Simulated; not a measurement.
Below is a relaxed structure of SrMgTa3Sb. The cell was found from a structure generator's guess, not taken from experiment.

All numbers below come from DFT PBE, scalar-relativistic, plane waves, PAW. Cutoff 420 eV, Γ-centred mesh, Gaussian smearing, no spin polarisation.

```
CELL_PARAMETERS angstrom
5.68382 0.00000 0.00000
-2.84191 4.92233 0.00000
0.00000 0.00000 5.00561
ATOMIC_POSITIONS crystal
Sr 0.00000 0.00000 0.00000
Mg 0.66667 0.33333 0.00000
Ta 0.50192 0.00385 0.50000
Ta 0.99615 0.49808 0.50000
Ta 0.50192 0.49808 0.50000
Sb 0.33333 0.66667 0.00000
```

The zero of energy is the elements' standard structures at the same level; no fitted shifts are applied.

(1) Find its symmetry and describe it.

(2) How far does it lie from the elements in energy?

(3) Is it a metal?

(4) From what recipe could a structure generator have reached it?

Answers

(1) P-6m2 (No. 187). Conventional cell: a = 5.684 Å, c = 5.006 Å. Around Sr lie 3 Mg at 3.28 Å, 3 Sb at 3.28 Å and 12 Ta at 3.79 Å; Mg is surrounded by 6 Ta at 2.98 Å, 3 Sb at 3.28 Å and 3 Sr at 3.28 Å; Ta is surrounded by 4 Ta at 2.81–2.87 Å, 2 Mg at 2.98 Å, 2 Sb at 3.00 Å and 4 Sr at 3.79 Å; around Sb lie 6 Ta at 3.00 Å, 3 Mg at 3.28 Å and 3 Sr at 3.28 Å.

(2) +0.29 eV/atom. A positive value: parting into the elements would lower its energy.

(3) Yes, bands cross the Fermi level on the 6×6×6 mesh.

(4) One such recipe: species swapped into a database cell of LaMnAlNi3 (P-6m2, No. 187). Other recipes can lead to the same cell.

The last run used a 6×6×6 mesh for its 6-atom cell and Gaussian smearing of 0.10 eV. Spin–orbit coupling, which can matter for Sb and Ta, is left out. A later test with randomly moved atoms led to a structure 12 meV/atom lower, so this end is a saddle point or a shallow minimum. Another cell of the same search, in P2/m, lies 47 meV/atom lower, so this cell isn't the stable form at this level.

Timing: 3 of the runs behind this (PBE cell relaxation; inputs of 6 atoms) took 18 to 90 s of wall time each, on one thread of Intel Xeon 6975P-C (Granite Rapids). Launch command: `dft run input.yaml --threads 1 --pin off --max-ram 2560MiB --backend cpu --events-out ev --progress --plain --runs-dir out`. The hosts were shared, and the program was a development build.
